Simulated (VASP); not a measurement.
**OC3H6: single point with PBE**

The system is OC3H6, in a box.

```xyz
10
Lattice="14.6286 0.0000 0.0000 0.0000 15.1286 0.0000 0.0000 0.0000 15.6286" Properties=species:S:1:pos:R:3 pbc="T T T"
O     9.0027    7.6486    7.0293
C     7.8913    7.6260    7.5461
C     7.3251    6.3704    8.1734
C     7.0053    8.8521    7.5938
H     6.3754    6.0999    7.6852
H     7.0846    6.5530    9.2328
H     8.0390    5.5442    8.0882
H     7.5026    9.7029    7.1157
H     6.0468    8.6451    7.0919
H     6.7578    9.0987    8.6385
```

| Property | Result |
| --- | --- |
| Program | VASP 6.6.1 |
| Task | single point |
| Functional | PBE |
| Potentials or basis | VASP PAW PBE potentials, release 64 (O, C, H) |
| Cutoff | 400 eV |
| k mesh | 1 × 1 × 1 |
| Occupations | gaussian, width 0.01 eV |
| Spin | no spin polarisation |

| Item | Value |
| --- | --- |
| Largest force | 0.028 eV/Å |
| Gap between the frontier levels | 3.93 eV |

Forces in eV/Å, atoms in the order of the input:
```
O    0.003  0.000  0.000
C   -0.022  0.000  0.010
C   -0.003  0.008  0.000
C   -0.001 -0.009  0.003
H    0.003 -0.025 -0.013
H    0.016 -0.016  0.016
H    0.001 -0.015  0.004
H   -0.003  0.015 -0.003
H   -0.002  0.017 -0.023
H    0.010  0.025  0.006
```

Levels at points of the mesh, in eV from the valence-band top:
| k point | band 10 | band 11 | band 12 | band 13 | band 14 | band 15 |
| --- | --- | --- | --- | --- | --- | --- |
| (0.00, 0.00, 0.00) | -3.54 | -2.89 | 0.00 | 3.93 | 4.93 | 5.75 |

Wall time 2.2 min on 1 thread of AMD EPYC 9R45 96-Core Processor (Zen 5), on a shared host, peak memory 1.5 GiB.

Caveat: the standard files for N, O and F lose accuracy on very short bonds. Expect the measured gap to be larger: semilocal functionals such as PBE lack the derivative discontinuity.
